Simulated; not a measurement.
**ZnCd5S6: competing structures**

All numbers below come from an electronic-structure code, DFT PBE, scalar-relativistic, plane waves, PAW. Settings: cutoff 420 eV, Γ-centred meshes spaced at most about 0.3 Å⁻¹ (2π included), Gaussian smearing. No spin polarisation.

The zero of energy is the elements' standard structures at the same level; no fitted shifts are applied.

All energies are static (0 K, no zero-point motion). The comparison covers the computed candidates alone. Kohn–Sham gaps at this level usually fall short of measured ones. The reference form of S is held partly by dispersion forces, which this level lacks.

Invented guesses were relaxed alike, and ends that match in structure were merged. ΔE counts from the first row. Coordination counts S atoms around Cd and Zn (those within 1.25 times the shortest such distance or 1.15 times the sum of covalent radii, 1.27 where that leaves under three). The ends were matched against large subsets of the Crystallography Open Database and the Materials Project, so a missing match doesn't prove that a structure is unreported.

| # | reached from | type and space group | atoms | Å³/atom | coordination | ΔE (meV/atom) | gap on mesh (eV) | in databases |
| --- | --- | --- | --- | --- | --- | --- | --- | --- |
| 1 | Zn and Cd ordered on zinc blende sites | P-4m2 (No. 115) | 12 | 25.0 | Zn 4, Cd 4 | 0 | 1.12 | no match |
| 2 | Zn/Cd ordered on a cell of ZnS | P3m1 (No. 156) | 12 | 25.0 | Zn 4, Cd 4 | 7 | 1.11 | no match |
| 3 | Zn and Cd ordered on zinc blende sites | P3m1 (No. 156) | 12 | 25.0 | Zn 4, Cd 4 | 7 | 1.09 | no match |

The lowest: Space group P-4m2 (No. 115), tetragonal, a = 4.120 Å, c = 17.646 Å. Zn has 4 S at 2.40 Å; Cd on a site of symmetry -4m2 has 4 S at 2.56 Å; Cd on a site of symmetry 2mm is surrounded by 4 S at 2.56 Å; Cd on a second site of symmetry 2mm has 4 S at 2.56 Å; S on its first site has 4 Cd at 2.56 Å; 2 more sites not described. Its energy over the elements is −0.676 eV/atom. A negative formation energy is needed for stability but isn't enough: competing phases decide. An observed structure of this formula, if there is one, may be missing.

```cif
data_structure
_symmetry_space_group_name_H-M 'P-4m2'
_symmetry_Int_Tables_number 115
_cell_length_a 4.1203
_cell_length_b 4.1203
_cell_length_c 17.6459
_cell_angle_alpha 90.000
_cell_angle_beta 90.000
_cell_angle_gamma 90.000
_cell_volume 299.57
loop_
_atom_site_label
_atom_site_type_symbol
_atom_site_symmetry_multiplicity
_atom_site_Wyckoff_symbol
_atom_site_fract_x
_atom_site_fract_y
_atom_site_fract_z
_atom_site_occupancy
Zn1 Zn 1 c 0.50000 0.50000 0.50000 1
Cd1 Cd 1 a 0.00000 0.00000 0.00000 1
Cd2 Cd 2 f 0.50000 0.50000 0.17182 1
Cd3 Cd 2 e 0.00000 0.00000 0.34368 1
S1 S 2 g 0.50000 0.00000 0.25775 1
S2 S 2 g 0.00000 0.50000 0.42989 1
S3 S 2 g 0.50000 0.00000 0.91409 1
```

The second: Space group P3m1 (No. 156), trigonal, a = 4.130 Å, c = 20.330 Å. Zn is surrounded by 4 S at 2.35–2.47 Å; Cd on its first site has 4 S at 2.55–2.56 Å; Cd on its second site is surrounded by 4 S at 2.55–2.56 Å; around S on its first site lie 4 Cd at 2.55–2.56 Å; 8 more sites not described. Counting S atoms around Cd and Zn, the first and the second both have Zn 4, Cd 4. Cells relaxed within their symmetry can be saddle points. Some types were kept out of the candidates beforehand, so the set may lack a known form.
